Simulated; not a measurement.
All numbers below come from DFT PBE, scalar-relativistic, plane waves, PAW. Cutoff 420 eV, Γ-centred meshes of about 0.25 Å⁻¹ or finer for metals and 0.3 Å⁻¹ for insulators (2π included), Gaussian smearing. No spin polarisation.

Temperature and zero-point effects are left out.

Two forms of LaTlCl4 were relaxed alike.

A.

```xyz
6
Lattice="2.5362 1.4643 8.5755 -2.5362 1.4643 8.5755 0.0000 -2.9286 8.5755" Properties=species:S:1:pos:R:3 pbc="T T T"
La    0.0000    0.0000    0.0000
Tl    0.0000    0.0000   12.8632
Cl    0.0000    0.0000   22.9507
Cl    0.0000    0.0000    2.7758
Cl    0.0000    0.0000   16.4580
Cl    0.0000    0.0000    9.2685
```

B.

```xyz
6
Lattice="6.5879 0.0000 0.0000 0.0000 4.4378 0.0000 -0.0195 0.0000 8.2933" Properties=species:S:1:pos:R:3 pbc="T T T"
La   -0.0097    2.2189    4.1467
Tl    0.0000    0.0000    0.0000
Cl    1.4494    0.0000    3.0787
Cl    1.4039    2.2189    6.4947
Cl    5.1645    2.2189    1.7986
Cl    5.1190    0.0000    5.2146
```

Question: Which would you expect to be lower, and how large is the difference?

Answer: A is lower, by 31 meV/atom. A has space group R-3m (No. 166), 31.8 Å³/atom and a gap of 3.45 eV on its mesh; B has La and Tl ordered on cadmium iodide sites, space group P2/m (No. 10), 40.4 Å³/atom and a gap of 3.65 eV. Counting Cl atoms around La and Tl (those within 1.25 times the shortest such distance or 1.15 times the sum of covalent radii; a plus sign parts nearer from farther groups; the shortest distance is added where it is long for a bond), A has La 8, Tl 6+2 from 3.3 Å and B has La 6, Tl 6 from 3.2 Å. In A, La has 2 Cl at 2.78 Å and 6 Cl at 3.01 Å; Tl is surrounded by 6 Cl at 3.30 Å and 2 Cl at 3.59 Å; around Cl on its first site lie 1 La at 2.78 Å, 3 Tl at 3.30 Å and 3 Cl at 3.59 Å; 1 more site not described. In B, La is surrounded by 6 Cl at 2.74–2.86 Å; around Tl lie 4 Cl at 3.19 Å and 2 Cl at 3.40 Å; Cl on its first site is surrounded by 2 La at 2.86 Å and 1 Tl at 3.40 Å; 1 more site not described. Both come from trial cells of a structure search.

Weakly bound directions are ill-defined at this level, which has no dispersion term (P2/m), and this can change margins and order among such cells. These runs have no spin–orbit coupling, which can matter for Tl. Kohn–Sham gaps at this level usually fall short of measured ones. The missing spin–orbit coupling can work the other way here. With atoms moved at random, A came back. B had no clear such test and can be a saddle point.

Wall times, where recorded: PBE cell relaxation (2 runs, 6 atoms), 2.6 to 3.1 min each on one thread; PBE phonon run, 17 min on 3 threads. They ran on Intel Xeon at 2.7 GHz. Launch command of the longest: `dft run input.yaml --threads 3 --pin off --max-ram 7680MiB --backend cpu --events-out ev --progress --plain --runs-dir out`. The times give a sense of scale, and aren't a controlled comparison. The hosts were shared, and the program was a development build.
